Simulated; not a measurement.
Input, command and steps of a relaxation.

```yaml
crystal:
  lattice:
    - [3.3268803351, 0.0, 0.0]
    - [0.0, 3.3268803351, 0.0]
    - [0.0, 0.0, 3.3268803351]
  atoms:
    - { symbol: Sb, position: [0.0, 0.0, 0.0] }
    - { symbol: Ru, position: [0.5, 0.5, 0.5] }
basis:
  ecutwfc: 420
kpoints:
  mp_grid: { grid: [6, 6, 6] }
hamiltonian:
  xc: pbe
scf:
  occupations: { method: gaussian, width: 0.1 }
  lower_state_search: "off"
output:
  forces: true
  stress: true
  eigenvalues: true
relax:
  adjacent_minimum: "off"
  f_tol: 0.04
  max_steps: 70
  cell: { stress_tol: 0.4 }
```

```bash
dft run input.yaml --threads 1 --pin off --max-ram 2560MiB --backend cpu --events-out ev --progress --plain --runs-dir out
```

The calculation used DFT PBE, scalar-relativistic, plane waves, PAW.

Of 5 frames 5 are shown, positions in Å and forces in eV/Å; the SCF threshold varies from step to step. Steps run on the plane waves of an earlier cell, with a Pulay correction in the pressure. The basis is chosen afresh for the last frame, the zero of the energies, and at times for earlier ones too; energy and pressure step there, also at an unchanged geometry. The mark taken_back stands on steps that the optimiser undid.

```xyz
2
Lattice="3.3269 0.0000 0.0000 0.0000 3.3269 0.0000 0.0000 0.0000 3.3269" Properties=species:S:1:pos:R:3:forces:R:3 pbc="T T T" step=1 free_energy_over_end_meV_per_atom=16.60 pressure_GPa=-6.34
Sb    0.0000    0.0000    0.0000    0.0000    0.0000    0.0000
Ru    1.6634    1.6634    1.6634    0.0000    0.0000    0.0000
2
Lattice="3.1753 0.0000 0.0000 0.0000 3.1753 0.0000 0.0000 0.0000 3.1753" Properties=species:S:1:pos:R:3:forces:R:3 pbc="T T T" step=2 free_energy_over_end_meV_per_atom=82.55 pressure_GPa=18.13 taken_back
Sb    0.0000    0.0000    0.0000    0.0000    0.0000    0.0000
Ru    1.5877    1.5877    1.5877    0.0000    0.0000    0.0000
2
Lattice="3.2848 0.0000 0.0000 0.0000 3.2848 0.0000 0.0000 0.0000 3.2848" Properties=species:S:1:pos:R:3:forces:R:3 pbc="T T T" step=3 free_energy_over_end_meV_per_atom=0.03 pressure_GPa=-0.99
Sb    0.0000    0.0000    0.0000    0.0000    0.0000    0.0000
Ru    1.6424    1.6424    1.6424    0.0000    0.0000    0.0000
2
Lattice="3.2773 0.0000 0.0000 0.0000 3.2773 0.0000 0.0000 0.0000 3.2773" Properties=species:S:1:pos:R:3:forces:R:3 pbc="T T T" step=4 free_energy_over_end_meV_per_atom=-0.36 pressure_GPa=0.10
Sb    0.0000    0.0000    0.0000    0.0000    0.0000    0.0000
Ru    1.6386    1.6386    1.6386    0.0000    0.0000    0.0000
2
Lattice="3.2773 0.0000 0.0000 0.0000 3.2773 0.0000 0.0000 0.0000 3.2773" Properties=species:S:1:pos:R:3:forces:R:3 pbc="T T T" step=5 free_energy_over_end_meV_per_atom=0.00 pressure_GPa=0.12
Sb    0.0000    0.0000    0.0000    0.0000    0.0000    0.0000
Ru    1.6386    1.6386    1.6386    0.0000    0.0000    0.0000
```

The start puts this composition into another compound's structure type, which needn't suit it. At the end the space group is Pm-3m (tolerance 0.05 Å).

Time: 5.4 s on 1 thread of Arm Neoverse V2, with other jobs on the host, peak memory 0.29 GiB.

The k mesh is coarse.